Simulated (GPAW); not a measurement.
# RuN (Fm-3m) in GPAW: notebook, part 2 of 2

GPAW 26.7.0. The steps go on from the part before.

## Step 3: Phonons, RPBE

Contents of run.py:

```python
import json
import numpy as np
from ase import Atoms
from ase.constraints import FixSymmetry
from ase.filters import FrechetCellFilter
from ase.io import write
from ase.optimize import BFGS
from phonopy import Phonopy
from phonopy.structure.atoms import PhonopyAtoms
from gpaw import GPAW, PW

atoms = Atoms(['Ru', 'N'],
              cell=[[0.0, 2.25483487, 2.25483487],
                    [2.25483487, 0.0, 2.25483487],
                    [2.25483487, 2.25483487, 0.0]],
              scaled_positions=[[0.5, 0.5, 0.5],
                                [0.0, 0.0, 0.0]],
              pbc=True)

calc = GPAW(mode=PW(800),
            xc='RPBE',
            kpts={'size': (10, 10, 10), 'gamma': True},
            occupations={'name': 'fermi-dirac', 'width': 0.05},
            nbands=21,
            convergence={'density': 1e-06, 'eigenstates': 1e-09},
            maxiter=150,
            txt='gpaw.txt')
atoms.calc = calc
atoms.set_constraint(FixSymmetry(atoms))
BFGS(FrechetCellFilter(atoms), trajectory='relax.traj', logfile='-').run(fmax=0.005, steps=40)
atoms.set_constraint()
energy = atoms.get_potential_energy()
forces = atoms.get_forces()
stress = atoms.get_stress()
calc.write('gs.gpw')
write('result.traj', atoms)
print('Cell:', atoms.cell.cellpar().round(4))
print(atoms.get_scaled_positions().round(5))

def force_constants(scale):
    unit = PhonopyAtoms(symbols=atoms.get_chemical_symbols(), cell=atoms.cell[:] * scale**(1 / 3),
                        scaled_positions=atoms.get_scaled_positions())
    ph = Phonopy(unit, supercell_matrix=np.diag([1, 1, 1]), primitive_matrix=np.eye(3), symprec=1e-4)
    ph.generate_displacements(distance=0.01)
    forces = []
    for i, sc in enumerate(ph.supercells_with_displacements):
        a = Atoms(sc.symbols, cell=sc.cell, scaled_positions=sc.scaled_positions, pbc=True)
        c = GPAW(mode=PW(680),
                 xc='RPBE',
                 kpts={'size': (10, 10, 10), 'gamma': True},
                 occupations={'name': 'fermi-dirac', 'width': 0.05},
                 nbands=21,
                 convergence={'density': 1e-06, 'eigenstates': 1e-09},
                 maxiter=150,
                 txt=f'disp-{scale:.3f}-{i:02d}.txt')
        a.calc = c
        f = a.get_forces()
        forces.append(f - f.mean(axis=0))
        print(f'displacement {i}: drift', f.mean(axis=0).round(5), flush=True)
    ph.forces = forces
    ph.produce_force_constants()
    ph.symmetrize_force_constants()
    return ph

qpoints = [[0.0, 0.0, 0.0]]
results = {}
for scale in [1.0]:
    ph = force_constants(scale)
    ph.run_qpoints(qpoints)
    nu = ph.qpoints.frequencies * 33.35641  # THz to cm^-1
    results[f'{scale:.3f}'] = nu.tolist()
    for qp, f in zip(qpoints, nu):
        print(scale, np.round(qp, 4), f.round(2))
json.dump(results, open('phonons.json', 'w'))
```

Potentials or basis: the program's PAW data sets (release 1.2.1) made for this functional, pw.

On the command line:

```bash
$ OMP_NUM_THREADS=1 python run.py
```

gpaw.txt:

```text
__  _  _
 | _ |_)|_||  |
 |__||  | ||/\| - 26.7.0

Input parameters:
  mode=PW(ecut=800.0),
  convergence={'density': 1e-06, 'eigenstates': 1e-09},
  kpts=MonkhorstPack(size=(10, 10, 10), gamma=True),
  maxiter=150,
  nbands=21,
  occupations=Occupations(name='fermi-dirac', width=0.05),
  xc=XC(name='RPBE')

Diagonalizing LCAO Hamiltonian
Converting LCAO to pw mode

              Ru

       N

Atoms  # Å, Bohr magnetons
|   | symbol |        x |        y |        z |    initial magnetic moments |
|---|--------|----------|----------|----------|-----------------------------|
| 0 |     Ru | 2.254835 | 2.254835 | 2.254835 | ( 0.0000,  0.0000,  0.0000) |
| 1 |      N | 0.000000 | 0.000000 | 0.000000 | ( 0.0000,  0.0000,  0.0000) |

Unit cell  # Å
| periodic |        x |        y |        z |  lengths |    angles |
|----------|----------|----------|----------|----------|-----------|
|      yes | 0.000000 | 2.254835 | 2.254835 | 3.188818 | 60.000000 |
|      yes | 2.254835 | 0.000000 | 2.254835 | 3.188818 | 60.000000 |
|      yes | 2.254835 | 2.254835 | 0.000000 | 3.188818 | 60.000000 |

Number of symmetries: 48
Symmetry operations  # r_c * U_cc + t_c -> r_c
|    | kind |            matrix            |
|----|------|------------------------------|
|  0 |  σ   |  1, 0, 0,  1, 0,-1,  1,-1, 0 |
|  1 |  C2  |  1, 0, 0,  1,-1, 0,  1, 0,-1 |
|  2 |  E   |  1, 0, 0,  0, 1, 0,  0, 0, 1 |
|  3 |  σ   |  1, 0, 0,  0, 0, 1,  0, 1, 0 |
|  4 |  C4  |  1, 0,-1,  1, 0, 0,  1,-1, 0 |
|  5 |  S6  |  1, 0,-1,  1,-1, 0,  1, 0, 0 |
|  6 |  σ   |  1, 0,-1,  0, 1,-1,  0, 0,-1 |
|  7 |  C3  |  1, 0,-1,  0, 0,-1,  0, 1,-1 |
|  8 |  S6  |  1,-1, 0,  1, 0, 0,  1, 0,-1 |
|  9 |  C4  |  1,-1, 0,  1, 0,-1,  1, 0, 0 |
| 10 |  C3  |  1,-1, 0,  0,-1, 1,  0,-1, 0 |
| 11 |  σ   |  1,-1, 0,  0,-1, 0,  0,-1, 1 |
| 12 |  σ   |  0, 1, 0,  1, 0, 0,  0, 0, 1 |
| 13 |  C4  |  0, 1, 0,  0, 1,-1, -1, 1, 0 |
[... 166 lines left out ...]
SCF iterations
|iter     | |      energy | eigst |  dens |
|---------|-|-------------|-------|-------|
|iter:   1| |  -17.067954 | +0.06 |       |
|iter:   2| |  -16.041765 | -2.21 | -0.92 |
|iter:   3| |  -14.726284 | -1.71 | -1.01 |
|iter:   4| |  -14.682342 | -3.13 | -1.62 |
|iter:   5| |  -14.692122 | -2.97 | -1.85 |
|iter:   6| |  -14.680883 | -3.84 | -2.02 |
|iter:   7| |  -14.680925 | -5.41 | -2.95 |
|iter:   8| |  -14.680930c| -6.60 | -3.60 |
|iter:   9| |  -14.680929c| -8.29 | -4.24 |
|iter:  10| |  -14.680929c|-10.02c| -5.16 |
|iter:  11| |  -14.680929c| -9.20c| -5.49 |
|iter:  12| |  -14.680929c|-10.53c| -6.76c|

Converged in 12 steps
Energy contributions relative to reference atoms: (reference = -124736.715891)

Energy contributions:
  Kinetic:          -5.376166
  Coulomb:           0.263848
  Zero:             -0.251740
  External:          0.000000
  Xc:               -9.296292
  Entropy:          -0.041159
  Spinorbit:         0.000000
  ----------------------------
  Free energy:     -14.701509
  Extrapolated:    -14.680929
[... 13 lines left out ...]
|          9 |         8.568 |     2.000 |
|         10 |         8.568 |     2.000 |
[... 8 lines left out ...]
|         19 |        34.736 |     0.000 |
|         20 |        34.736 |     0.000 |

No gap
No difference between direct/indirect transitions

Stress tensor  # eV/Ang^3
|         x |         y |        z |
|-----------|-----------|----------|
|  0.163120 | -0.000000 | 0.000000 |
| -0.000000 |  0.163120 | 0.000000 |
|  0.000000 |  0.000000 | 0.163120 |

Forces  # eV/Ang
|        x |        y |        z |
|----------|----------|----------|
| -0.00000 | -0.00000 |  0.00000 |  # Ru   0
|  0.00000 |  0.00000 | -0.00000 |  # N    1

Interpolating wave functions to new cell

              Ru

       N

Atoms  # Å, Bohr magnetons
|   | symbol |        x |        y |        z |    initial magnetic moments |
|---|--------|----------|----------|----------|-----------------------------|
| 0 |     Ru | 2.224916 | 2.224916 | 2.224916 | ( 0.0000,  0.0000,  0.0000) |
| 1 |      N | 0.000000 | 0.000000 | 0.000000 | ( 0.0000,  0.0000,  0.0000) |

Unit cell  # Å
| periodic |        x |        y |         z |  lengths |    angles |
|----------|----------|----------|-----------|----------|-----------|
|      yes | 0.000000 | 2.224916 |  2.224916 | 3.146507 | 60.000000 |
|      yes | 2.224916 | 0.000000 |  2.224916 | 3.146507 | 60.000000 |
|      yes | 2.224916 | 2.224916 | -0.000000 | 3.146507 | 60.000000 |

Number of symmetries: 48
Symmetry operations  # r_c * U_cc + t_c -> r_c
|    | kind |            matrix            |
|----|------|------------------------------|
|  0 |  σ   |  1, 0, 0,  1, 0,-1,  1,-1, 0 |
|  1 |  C2  |  1, 0, 0,  1,-1, 0,  1, 0,-1 |
|  2 |  E   |  1, 0, 0,  0, 1, 0,  0, 0, 1 |
|  3 |  σ   |  1, 0, 0,  0, 0, 1,  0, 1, 0 |
|  4 |  C4  |  1, 0,-1,  1, 0, 0,  1,-1, 0 |
|  5 |  S6  |  1, 0,-1,  1,-1, 0,  1, 0, 0 |
|  6 |  σ   |  1, 0,-1,  0, 1,-1,  0, 0,-1 |
|  7 |  C3  |  1, 0,-1,  0, 0,-1,  0, 1,-1 |
|  8 |  S6  |  1,-1, 0,  1, 0, 0,  1, 0,-1 |
|  9 |  C4  |  1,-1, 0,  1, 0,-1,  1, 0, 0 |
| 10 |  C3  |  1,-1, 0,  0,-1, 1,  0,-1, 0 |
| 11 |  σ   |  1,-1, 0,  0,-1, 0,  0,-1, 1 |
| 12 |  σ   |  0, 1, 0,  1, 0, 0,  0, 0, 1 |
| 13 |  C4  |  0, 1, 0,  0, 1,-1, -1, 1, 0 |
[... 208 lines left out ...]
|          9 |         9.106 |     2.000 |
|         10 |         9.106 |     2.000 |
[... 8 lines left out ...]
|         19 |        36.223 |     0.000 |
|         20 |        36.223 |     0.000 |

No gap
No difference between direct/indirect transitions

Stress tensor  # eV/Ang^3
|        x |        y |        z |
|----------|----------|----------|
| 0.121542 | 0.000000 | 0.000000 |
| 0.000000 | 0.121542 | 0.000000 |
| 0.000000 | 0.000000 | 0.121542 |

Forces  # eV/Ang
|        x |        y |       z |
|----------|----------|---------|
| -0.00000 | -0.00000 | 0.00000 |  # Ru   0
| -0.00000 | -0.00000 | 0.00000 |  # N    1

Interpolating wave functions to new cell

              Ru

       N

Atoms  # Å, Bohr magnetons
|   | symbol |        x |        y |        z |    initial magnetic moments |
|---|--------|----------|----------|----------|-----------------------------|
| 0 |     Ru | 2.151296 | 2.151296 | 2.151296 | ( 0.0000,  0.0000,  0.0000) |
| 1 |      N | 0.000000 | 0.000000 | 0.000000 | ( 0.0000,  0.0000,  0.0000) |
[... 234 lines left out ...]
|          9 |        10.541 |     2.000 |
|         10 |        10.541 |     2.000 |
[... 8 lines left out ...]
|         19 |        40.178 |     0.000 |
|         20 |        40.178 |     0.000 |

No gap
No difference between direct/indirect transitions

Stress tensor  # eV/Ang^3
|         x |         y |         z |
|-----------|-----------|-----------|
| -0.032191 |  0.000000 | -0.000000 |
|  0.000000 | -0.032191 | -0.000000 |
| -0.000000 | -0.000000 | -0.032191 |

Forces  # eV/Ang
|       x |        y |        z |
|---------|----------|----------|
| 0.00000 | -0.00000 | -0.00000 |  # Ru   0
| 0.00000 | -0.00000 | -0.00000 |  # N    1

Interpolating wave functions to new cell
[... 202 lines left out ...]
SCF iterations
|iter     | |      energy | eigst |  dens |
|---------|-|-------------|-------|-------|
|iter:   1| |  -14.934976 | -1.83 |       |
|iter:   2| |  -14.930958 | -4.62 | -1.96 |
|iter:   3| |  -14.919197 | -3.74 | -2.01 |
|iter:   4| |  -14.918770 | -4.56 | -2.54 |
|iter:   5| |  -14.918893c| -5.86 | -3.08 |
|iter:   6| |  -14.918989c| -5.76 | -3.38 |
|iter:   7| |  -14.918990c| -8.07 | -4.24 |
|iter:   8| |  -14.918990c| -8.58 | -4.58 |
|iter:   9| |  -14.918990c|-10.25c| -6.00 |
|iter:  10| |  -14.918990c|-10.72c| -6.31c|

Converged in 10 steps
Energy contributions relative to reference atoms: (reference = -124736.715891)

Energy contributions:
  Kinetic:           7.510294
  Coulomb:          -9.978021
  Zero:             -0.294156
  External:          0.000000
  Xc:              -12.139124
  Entropy:          -0.035967
  Spinorbit:         0.000000
  ----------------------------
  Free energy:     -14.936974
  Extrapolated:    -14.918990
[... 13 lines left out ...]
|          9 |        10.253 |     2.000 |
|         10 |        10.253 |     2.000 |
[... 8 lines left out ...]
|         19 |        39.391 |     0.000 |
|         20 |        39.391 |     0.000 |

No gap
No difference between direct/indirect transitions

Stress tensor  # eV/Ang^3
|         x |        y |         z |
|-----------|----------|-----------|
|  0.003750 | 0.000000 | -0.000000 |
|  0.000000 | 0.003750 |  0.000000 |
| -0.000000 | 0.000000 |  0.003750 |

Forces  # eV/Ang
|       x |        y |        z |
|---------|----------|----------|
| 0.00000 | -0.00000 | -0.00000 |  # Ru   0
| 0.00000 | -0.00000 |  0.00000 |  # N    1

Interpolating wave functions to new cell
[... 242 lines left out ...]
|          9 |        10.283 |     2.000 |
|         10 |        10.283 |     2.000 |
[... 8 lines left out ...]
|         19 |        39.474 |     0.000 |
|         20 |        39.474 |     0.000 |

No gap
No difference between direct/indirect transitions

Stress tensor  # eV/Ang^3
|         x |        y |         z |
|-----------|----------|-----------|
|  0.000096 | 0.000000 | -0.000000 |
|  0.000000 | 0.000096 |  0.000000 |
| -0.000000 | 0.000000 |  0.000096 |

Forces  # eV/Ang
|       x |        y |        z |
|---------|----------|----------|
| 0.00000 | -0.00000 |  0.00000 |  # Ru   0
| 0.00000 |  0.00000 | -0.00000 |  # N    1

# Writing to gs.gpw (mode='')
```

It took 2.8 min on 1 thread of Intel Xeon Platinum 8375C at 2.90GHz (Ice Lake), shared host; peak memory 0.36 GiB.

What came out:

```
Free energy                            : -14.9369 eV
Relaxed volume                         : 10.13 Å³/atom
Relaxed cell                           : a = 3.060 Å, b = 3.060 Å, c = 3.060 Å, α = 60.00°, β = 60.00°, γ = 60.00°
Space group after relaxing (to 0.05 Å) : Fm-3m (No. 225)
Pressure after relaxing                : 0.0 GPa
Band gap on the k mesh                 : none (metal or under the smearing width)
Highest phonon frequency at Γ          : 0 cm⁻¹
Most unstable mode                     : 343i cm⁻¹
```

Final structure:
```
CELL_PARAMETERS angstrom
0.00000 2.16383 2.16383
2.16383 0.00000 2.16383
2.16383 2.16383 0.00000
ATOMIC_POSITIONS crystal
Ru 0.50000 0.50000 0.50000
N 0.00000 0.00000 0.00000
```

Levels at points of the mesh, in eV from the Fermi level:
| k point | band 7 | band 8 | band 9 | band 10 | band 11 | band 12 | band 13 | band 14 |
| --- | --- | --- | --- | --- | --- | --- | --- | --- |
| (0.00, 0.00, 0.00) | -3.02 | -3.02 | -2.44 | -2.44 | -2.44 | -2.00 | -2.00 | 3.96 |
| (0.50, 0.50, 0.00) | -5.05 | -3.56 | -3.56 | -0.92 | -0.06 | -0.06 | 1.43 | 8.41 |
| (0.50, 0.50, 0.50) | -6.74 | -6.74 | -0.78 | -0.78 | 0.38 | 4.50 | 4.50 | 5.60 |

Phonon frequencies in cm⁻¹ (negative: imaginary):
```
              q point           frequencies
(0.000, 0.000, 0.000)  -343 -343 -343 0 0 0
```

Caveat: the cutoff is short for stress and forces, so pressures can be off by a GPa or more; some modes are imaginary.
